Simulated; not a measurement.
Relaxing RbScTa₂

Theory: DFT PBE, scalar-relativistic, plane waves, PAW. Cutoff 420 eV, Γ-centred k mesh, Gaussian smearing, no spin polarisation in the final step.

A relaxed cell is given with its space group left out.

```
Rb Sc Ta
1.0
     4.12070    0.00000    0.00000
     0.00000    4.12070    0.00000
     0.00000    0.00000    5.35199
Rb Sc Ta
1 1 2
Direct
  0.50000 0.50000 0.00000
  0.00000 0.00000 0.00000
  0.00000 0.50000 0.50000
  0.50000 0.00000 0.50000
```

Energies over the elements count from the elements' standard structures at the same level, with no empirical corrections.

(1) What space group does it have?

(2) What is its formation energy per atom?

(3) Is it a metal?

## Answers

(1) P4/mmm (No. 123). Conventional cell: a = 4.121 Å, c = 5.352 Å. Rb is coordinated by 4 Sc at 2.91 Å and 8 Ta at 3.38 Å; Sc has 4 Rb at 2.91 Å and 8 Ta at 3.38 Å; Ta has 4 Ta at 2.91 Å, 4 Rb at 3.38 Å and 4 Sc at 3.38 Å.

(2) 1.43 eV/atom.

(3) Yes, bands cross the Fermi level on the 10×10×10 mesh.

The final run used a 10×10×10 mesh on its 4-atom cell and 0.10 eV smearing. The k mesh leaves about 4 meV/atom of noise in metals. Spin–orbit coupling is left out. The cell came from a trial start, so RbScTa₂ may not exist in this structure.

Cost: 2 runs of about 3.6 core-minutes in all, on Arm Neoverse V1 (shared hosts).